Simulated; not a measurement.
Method: DFT PBE, scalar-relativistic, plane waves, PAW. Settings: cutoff 420 eV, Γ-centred meshes spaced at most about 0.3 Å⁻¹, and about 0.25 Å⁻¹ or finer for metals (2π included), Gaussian smearing. No spin polarisation.

Each guess is relaxed in cell and atoms at zero pressure, on a coarse mesh first where it starts far from rest and then on a converged one. The steps can't lower the symmetry of the start, but it can rise. Energies are static (0 K, no zero-point motion).

Two unrelaxed guesses for Al3B2N:

Guess 1.

Space group R-3m:H (No. 166). a = 4.806 Å, b = 4.806 Å, c = 11.351 Å, α = 90.00°, β = 90.00°, γ = 120.00°
```tsv
atom	site	symmetry	x	y	z
Al	9d	.2/m	0.8333	0.1667	0.1667
B	6c	3m	0.3333	0.6667	0.2924
N	3a	-3m	0.0000	0.0000	0.0000
```

Guess 2.

Space group Cmmm (No. 65). a = 5.461 Å, b = 8.328 Å, c = 2.718 Å, α = 90.00°, β = 90.00°, γ = 90.00°
| atom | site | symmetry | x | y | z |
| --- | --- | --- | --- | --- | --- |
| Al | 2a | mmm | 0.0000 | 0.0000 | 0.0000 |
| Al | 4f | ..2/m | 0.2500 | 0.7500 | 0.5000 |
| B | 4i | m2m | 0.5000 | 0.2844 | 0.0000 |
| N | 2b | mmm | 0.5000 | 0.0000 | 0.0000 |

Question: Where do they end, and which end is lower?

Answer: Guess 1 ends lower, by 64 meV/atom. Guess 1: R-3m at 12.6 Å³/atom → R-3m at 10.7 Å³/atom; Guess 2: Cmmm at 10.3 Å³/atom → Cmmm at 12.5 Å³/atom. Counting B or N atoms around Al (for each partner element, those within 1.25 times its shortest distance or 1.15 times the sum of covalent radii, where it is the nearest in units of that sum or under 1.3; a plus sign parts groups by distance over the sum of covalent radii; a slash parts the counts of unlike sites), the end of guess 1 has Al 4+4 and the end of guess 2 has Al 2/4. The end of guess 1 holds B–B pairs (shortest 1.63 Å); in the end of guess 2 the shortest B–B distance is 2.71 Å. End of guess 1. Conventional cell: a = 5.456 Å, c = 7.479 Å. Al has 2 N at 2.01 Å, 2 B at 2.30 Å, 4 Al at 2.73 Å and 4 B at 2.85 Å; around B lie 1 B at 1.63 Å and 3 Al at 2.30 Å; N is surrounded by 6 Al at 2.01 Å. End of guess 2. Conventional cell: a = 6.955 Å, b = 7.218 Å, c = 2.995 Å. Al on a site of symmetry mmm is surrounded by 2 B at 2.25 Å; B has 1 N at 1.36 Å and 5 Al at 2.25–2.34 Å; N is surrounded by 2 B at 1.36 Å; 1 more site not described.

Ends held by symmetry can be saddle points. Even the lowest of the cells shown lies +0.18 eV/atom against the elements. Some candidate types were left out of the draw beforehand, so a known form may be missing.
